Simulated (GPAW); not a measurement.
# CoTe2 (P-3m1) in GPAW: single point with r2SCAN+U

Aim: the single point of CoTe2 with r2SCAN+U.

Everything below comes from runs of GPAW 26.7.0. Logs are shortened: lines on timing, memory, paths and dates and some standing lists are left out, and cuts for length are marked. The log counts tension as positive stress, the text compression.

## 1. Starting point

It takes space group P-3m1 (No. 164, trigonal). The conventional cell has a = 3.849 Å, b = 3.849 Å, c = 6.209 Å, α = 90.00°, β = 90.00°, γ = 120.00°. Around Co (site symmetry -3m) lie 6 Te at 2.72 Å. Around Te (site symmetry 3m) lie 3 Co at 2.72 Å.

Measurements of this composition are mostly on another form, of space group No. 58.

## 2. Single point, r2SCAN+U

File run.py:

```python
from ase import Atoms
from ase.dft.bandgap import bandgap
from ase.io import write
from ase.units import GPa
from gpaw import GPAW, PW

atoms = Atoms(['Co', 'Te', 'Te'],
              cell=[[3.8490625018, 0.0, 0.0],
                    [-1.9245312509, 3.3333859073, 0.0],
                    [0.0, 0.0, 6.20933668]],
              scaled_positions=[[0.0, 0.0, 0.0],
                                [0.3333333333, 0.6666666667, 0.252],
                                [0.6666666667, 0.3333333333, 0.748]],
              pbc=True)

calc = GPAW(mode=PW(600),
            xc='MGGA_X_R2SCAN+MGGA_C_R2SCAN',
            kpts={'size': (6, 6, 3), 'gamma': True},
            occupations={'name': 'methfessel-paxton', 'order': 0, 'width': 0.05},
            setups={'Co': ':d,8.0'},
            nbands=22,
            convergence={'density': 1e-05, 'energy': 1e-05},
            maxiter=150,
            txt='gpaw.txt')
atoms.calc = calc
energy = atoms.get_potential_energy()
forces = atoms.get_forces()
stress = atoms.get_stress()
calc.write('gs.gpw')
write('result.traj', atoms)
print(f'Energy: {energy:.6f} eV')
print('Forces (eV/A):')
print(forces.round(4))
print('Stress (GPa):', (stress / GPa).round(3))
print('Fermi level:', round(calc.get_fermi_level(), 4), 'eV')
print(f'Gap: {bandgap(calc)[0]:.4f} eV, direct: {bandgap(calc, direct=True)[0]:.4f} eV')
```

Potentials or basis: GPAW PAW data sets (gpaw-data 1.2.1), pw.

Launch:

```
OMP_NUM_THREADS=1 python run.py
```

gpaw.txt:

```text
__  _  _
 | _ |_)|_||  |
 |__||  | ||/\| - 26.7.0

Input parameters:
  mode=PW(ecut=600.0),
  convergence={'density': 1e-05, 'energy': 1e-05},
  kpts=MonkhorstPack(size=(6, 6, 3), gamma=True),
  maxiter=150,
  nbands=22,
  occupations=Occupations(name='methfessel-paxton', order=0, width=0.05),
  setups={'Co': ':d,8.0'},
  xc=XC(name='MGGA_X_R2SCAN+MGGA_C_R2SCAN')

Diagonalizing LCAO Hamiltonian
Converting LCAO to pw mode

             Te

         Te

       Co

Atoms  # Å, Bohr magnetons
|   | symbol |         x |        y |        z |    initial magnetic moments |
|---|--------|-----------|----------|----------|-----------------------------|
| 0 |     Co |  0.000000 | 0.000000 | 0.000000 | ( 0.0000,  0.0000,  0.0000) |
| 1 |     Te | -0.000000 | 2.222257 | 1.564753 | ( 0.0000,  0.0000,  0.0000) |
| 2 |     Te |  1.924531 | 1.111129 | 4.644584 | ( 0.0000,  0.0000,  0.0000) |

Unit cell  # Å
| periodic |         x |        y |        z |  lengths |     angles |
|----------|-----------|----------|----------|----------|------------|
|      yes |  3.849063 | 0.000000 | 0.000000 | 3.849063 |  90.000000 |
|      yes | -1.924531 | 3.333386 | 0.000000 | 3.849063 |  90.000000 |
|      yes |  0.000000 | 0.000000 | 6.209337 | 6.209337 | 120.000000 |

Number of symmetries: 12
Symmetry operations  # r_c * U_cc + t_c -> r_c
|    | kind |            matrix            |
|----|------|------------------------------|
|  0 |  σ   |  1, 1, 0,  0,-1, 0,  0, 0, 1 |
|  1 |  S6  |  1, 1, 0, -1, 0, 0,  0, 0,-1 |
|  2 |  E   |  1, 0, 0,  0, 1, 0,  0, 0, 1 |
|  3 |  C2  |  1, 0, 0, -1,-1, 0,  0, 0,-1 |
|  4 |  C2  |  0, 1, 0,  1, 0, 0,  0, 0,-1 |
|  5 |  C3  |  0, 1, 0, -1,-1, 0,  0, 0, 1 |
|  6 |  S6  |  0,-1, 0,  1, 1, 0,  0, 0,-1 |
|  7 |  σ   |  0,-1, 0, -1, 0, 0,  0, 0, 1 |
|  8 |  σ   | -1, 0, 0,  1, 1, 0,  0, 0, 1 |
|  9 |  i   | -1, 0, 0,  0,-1, 0,  0, 0,-1 |
| 10 |  C3  | -1,-1, 0,  1, 0, 0,  0, 0, 1 |
| 11 |  C2  | -1,-1, 0,  0, 1, 0,  0, 0,-1 |

BZ-sampling:
  Number of BZ points: 108
  Number of IBZ points: 17

  Monkhorst-Pack size: [6, 6, 3]
  Monkhorst-Pack shift: [0.08333333333333333, 0.08333333333333333, 0.0]

K-points  # in reciprocal-cell coordinates
|     |                                coordinates |     weight |
|-----|--------------------------------------------|------------|
|   0 | (  0.00000000,   0.00000000,   0.00000000) | 0.00925926 |
|   1 | (  0.00000000,   0.00000000,   0.33333333) | 0.01851852 |
|   2 | (  0.16666667,   0.00000000,  -0.33333333) | 0.05555556 |
|   3 | (  0.16666667,   0.00000000,   0.00000000) | 0.05555556 |
|   4 | (  0.16666667,   0.00000000,   0.33333333) | 0.05555556 |
|   5 | (  0.33333333,  -0.16666667,   0.00000000) | 0.05555556 |
|   6 | (  0.33333333,  -0.16666667,   0.33333333) | 0.11111111 |
|   7 | (  0.33333333,   0.00000000,  -0.33333333) | 0.05555556 |
|   8 | (  0.33333333,   0.00000000,   0.00000000) | 0.05555556 |
|   9 | (  0.33333333,   0.00000000,   0.33333333) | 0.05555556 |
| ... |                                            |            |
|  16 | (  0.50000000,   0.50000000,   0.33333333) | 0.05555556 |

Plane wave coefficients: 2683
Cutoff: 600.0 eV

Spin-components: 1 (collinear spins)
Bands:           22
Projectors:      16
Spin-degeneracy: 2
Datatype:        complex128

Parallelization:
  kpt:    1
  domain: 1
  band:   1

Density:
  Valence electrons: 21.0
  Components: 1
  Grid points: [24 24 36]
  Charge: 0.0  # |e|

Potential:
  Grid points: [24 24 36]

species:
  Co:
    name:    Cobalt
    Z:       27.0
    valence: 9
    core:    18
    charge:  0.0  # [|e|]
    Hubbard: {U: 8.0,  # eV
              l: 2,
              scale: True}
    compensation charges:
      type: gauss
      rc: 0.32  # [Å]
      lmax: 2
    cutoffs:
      filter: 1.87  # [Å]
      core: 2.55  # [Å]
    projectors
    | kind |    occ | energy [eV] | rcut [Å] |
    |------|--------|-------------|----------|
    |   4s |  2.000 |      -5.469 |    1.005 |
    |   4p |  0.000 |      -1.277 |    1.058 |
    |   3d |  7.000 |      -8.205 |    1.005 |
    |    s |        |      21.742 |    1.005 |
    |    p |        |      25.934 |    1.058 |
    |    d |        |      19.007 |    1.005 |

    Using partial waves for Co as LCAO basis

  Te:
    name:    Tellurium
    Z:       52.0
    valence: 6
    core:    46
    charge:  0.0  # [|e|]
    compensation charges:
      type: gauss
      rc: 0.36  # [Å]
      lmax: 2
    cutoffs:
      filter: 2.09  # [Å]
      core: 3.17  # [Å]
    projectors
    | kind |    occ | energy [eV] | rcut [Å] |
    |------|--------|-------------|----------|
    |   5s |  2.000 |     -15.089 |    1.180 |
    |   5p |  4.000 |      -5.955 |    1.196 |
    |    s |        |      12.123 |    1.180 |
    |    p |        |      21.256 |    1.196 |
    |    d |        |       0.000 |    1.238 |

    Using partial waves for Te as LCAO basis

Reference energy: -407484.076773  # eV

eigensolver:
  PPCG
  Converge bands: occupied
  niter=2

density mixing:
  MSR1-Mixer
  Pratt-step length: 0.05
  Maximum mixing coefficient: 0.75
  Old densities: 10
  SVD Regularization: 0.005
  Good broyden scale: 1.0
  Trust region scale: 1.0
  Backstep threshold: 4.0
  History deletion threshold: 6.0
  Fourier metric: weight=20.0, sigma=0.015

occupation numbers:
  Methfessel-Paxton:
    width: 0.0500  # eV
    order: 0

poisson solver:
  ecut: 4800.0  # eV

xc functional:
  name: MGGA_X_R2SCAN+MGGA_C_R2SCAN with 2 nearest neighbor stencil

convergence criteria:
- Maximum integral of absolute [dens]ity change: 1e-05 electrons / valence electron
- Maximum [total energy] change in last 3 cyles: 1e-05 eV / valence electron
- Maximum integral of absolute [eigenst]ate change: 4e-08 eV^2 / valence electron
maximum number of iterations: 150

SCF iterations
|iter     | |      energy | eigst |  dens |
|---------|-|-------------|-------|-------|
|iter:   1| |  -49.736124 | -0.16 |       |
|iter:   2| |  -44.278907 | -1.33 | -0.66 |
|iter:   3| |  -44.420071 | -0.88 | -0.83 |
|iter:   4| |  -43.318940 | -1.07 | -0.84 |
|iter:   5| |  -44.274436 | -1.56 | -1.45 |
|iter:   6| |  -45.389043 | -1.53 | -1.49 |
|iter:   7| |  -45.670913 | -1.69 | -1.39 |
|iter:   8| |  -45.709962 | -1.53 | -1.59 |
|iter:   9| |  -45.718646 | -3.48 | -2.18 |
|iter:  10| |  -45.721585 | -4.14 | -2.49 |
|iter:  11| |  -45.721627 | -4.45 | -3.10 |
|iter:  12| |  -45.721669c| -5.85 | -3.59 |
|iter:  13| |  -45.721672c| -5.96 | -4.00 |
|iter:  14| |  -45.721675c| -7.03 | -4.07 |
|iter:  15| |  -45.721675c| -7.63c| -4.34 |
|iter:  16| |  -45.721675c| -7.66c| -5.27c|

Converged in 16 steps
Energy contributions relative to reference atoms: (reference = -407484.076773)

Energy contributions:
  Kinetic:          22.560034
  Coulomb:         -18.389739
  Zero:             -0.383249
  External:          0.000000
  Xc:              -49.508230
  Entropy:          -0.000982
  Spinorbit:         0.000000
  ----------------------------
  Free energy:     -45.722165
  Extrapolated:    -45.721675

dipole moment: (-5.113980, -8.857673, -16.499821)  # |e|*Ang

Fermi level: 5.430
Eigenvalues  # (at kpt = [0.000, 0.000, 0.000])
| band index |      eig [eV] | occ [0-2] |
|------------|---------------|-----------|
|          0 |        -7.056 |     2.000 |
|          1 |        -5.171 |     2.000 |
|          2 |        -0.514 |     2.000 |
|          3 |         0.005 |     2.000 |
|          4 |         0.050 |     2.000 |
|          5 |         1.231 |     2.000 |
[... 8 lines left out ...]
|         14 |        11.965 |     0.000 |
|         15 |        13.188 |     0.000 |
|        ... |               |           |
|         21 |        16.993 |     0.000 |

No gap
No difference between direct/indirect transitions

Forces  # eV/Ang
|       x |       y |        z |
|---------|---------|----------|
| 0.00000 | 0.00000 |  0.00000 |  # Co   0
| 0.00000 | 0.00000 | -0.98152 |  # Te   1
| 0.00000 | 0.00000 |  0.98152 |  # Te   2

Stress tensor  # eV/Ang^3
|         x |         y |        z |
|-----------|-----------|----------|
|  0.025899 | -0.000000 | 0.000000 |
| -0.000000 |  0.025899 | 0.000000 |
|  0.000000 |  0.000000 | 0.039451 |

# Writing to gs.gpw (mode='')
```

It took 74 s on 1 thread of Arm Neoverse V2, shared host; peak memory 0.3 GiB.

Results:

```yaml
Free_energy: -45.7222 eV
Pressure: -4.9 GPa
Largest_force: 0.982 eV/Å
Band_gap_on_the_k_mesh: none (metal or under the smearing width)
```

Forces in eV/Å, atoms in the order of the input:
```
Co   0.000  0.000  0.000
Te   0.000  0.000 -0.982
Te   0.000  0.000  0.982
```

Caveat: the PAW data sets were made with another functional, which shifts forces and pressure a little; U without spin polarisation on a metal has little footing; the U is typed as a test and isn't derived for this compound.
